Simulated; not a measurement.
Runs of the program on TiS. The structure is hexagonal, space group P-6m2 (No. 187). Conventional cell: a = 3.609 Å, b = 3.609 Å, c = 3.522 Å, α = 90.00°, β = 90.00°, γ = 120.00°. Ti (site symmetry -6m2) has 6 S at 2.73 Å as nearest neighbours. S (site symmetry -6m2) has 6 Ti at 2.73 Å as nearest neighbours. The cell comes from a database or a generator and needn't be the stable form of this composition.

| level | spin | U | cutoff (eV) | hubbard projectors | double counting | gap on the mesh (eV) | pressure (GPa) | moment (μB) | largest force (eV/Å) |
| --- | --- | --- | --- | --- | --- | --- | --- | --- | --- |
| LDA+U | collinear, ferrimagnetic start | Ti d U = 3 eV | 420 | ortho-atomic (the default) | fll (the default) | 1.00 | -12.5 | 0.00 | 0.17 |
| r2SCAN | collinear, antiferromagnetic start | - | 500 | - | - | (a) | -18.0 | 0.00 | - |
| r2SCAN+U | collinear, antiferromagnetic start | Ti d U = 8 eV | 500 | ortho-atomic (the default) | fll (the default) | 2.55 | (b) | 0.00 | 0.18 |
| LDA+U | collinear, antiferromagnetic start | Ti d U = 3 eV | 420 | ortho-atomic (the default) | fll (the default) | 1.00 | -12.5 | 0.00 | 0.17 |

Alike in all rows: task single point; potentials or basis built-in PAW; cell another cell of the same crystal, with 4 atoms; k mesh 6 × 6 × 6; smearing gaussian 0.05 eV.

Question: Estimate the missing entries.

Answer: (a) 0.24; (b) 5.4.

Caveats: the magnetic or orbital state may not be the lowest; the PAW data sets come from PBE, with cores solved anew for the run's functional, which leaves a small shift of forces and pressure; so large a pressure means that the cell lies far from this level's equilibrium, or that cutoff or potentials fall short (some runs).

A k mesh can miss the band edges.

Wall-clock times with 4 atoms in the input: r2SCAN+U single point, 2.4 min; r2SCAN single point, 2.5 min; LDA+U single point (2 runs), 4.2 to 4.9 min each. They ran on 2 threads of Intel Xeon Platinum 8175M (Skylake/Cascade Lake). Launch command: `dft run input.yaml --threads 2 --pin off --max-ram 5632MiB --backend cpu --events-out ev --progress --plain --runs-dir out`. This isn't a like-for-like benchmark. The hosts were shared with other jobs. The program was a development build.
